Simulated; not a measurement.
**O started in the widest void in cubic perovskite SrZrO3, 41 atoms, charge 0**

All numbers come from an electronic-structure code (PAW, plane waves, no spin–orbit coupling) at the single k point (¼, ¼, ¼) without its symmetry partners. The atoms were relaxed with PBEsol in a fixed cell; other functionals are single points on those atoms unless said otherwise. The valence top and gap of the host come from its small cell on a dense mesh, with the band extrema sought between the mesh points, lined up by the mean potential, PBEsol gap 3.31 eV, HSE06 (atoms relaxed with HSE06) gap 4.90 eV.

Cell: a = 8.260 Å, b = 8.260 Å, c = 8.260 Å, α = 90.00°, β = 90.00°, γ = 90.00°.

Nearest atoms after relaxation, from the placed atom (for vacancies from the middle of the vacant sites): O at 1.46 Å, Zr at 2.26 Å, Zr at 2.32 Å, Sr at 2.50 Å, Sr at 2.54 Å, O at 2.72 Å, O at 2.76 Å, O at 2.89 Å.

Chemical potentials μ are those of reference phases of the elements at zero temperature by the same functional (the usual solids, diamond for C, grey Sn, and the molecules H2, N2, O2, F2, Cl2, Br2 and S8).

```csv
functional,E(defect) − E(host) − Σ nμ + q·E_VBM (eV),monopole (eV),alignment (eV),formation energy at E_F = VBM (eV),moment (μB),"wall time, shared host"
PBEsol,-1.40,0.00,0.00,-1.40,0 (no spin),11 s on NVIDIA GB300 (relaxation)
```

Problem. Estimate the formation energy and moment that HSE06 (atoms relaxed with HSE06) gives on these atoms.

Solution. -0.78 eV at E_F = VBM, moment 0 (no spin).

HSE06 (atoms relaxed with HSE06) one-electron levels near the gap (the ten most localised at most), from the host's valence top:

| level (eV) | spin | filling | atoms sharing it | element of the atom with most weight |
| --- | --- | --- | --- | --- |
| -0.16 | both | 2.00 | 7.5 | O |

All elements are taken at their own reference at once; growth conditions shift these energies, within the limits that competing phases set.

The ideal cubic host may itself distort, and that gain is in these energies.

One k point and a cell of this size can leave errors of several tenths of an eV in such numbers.
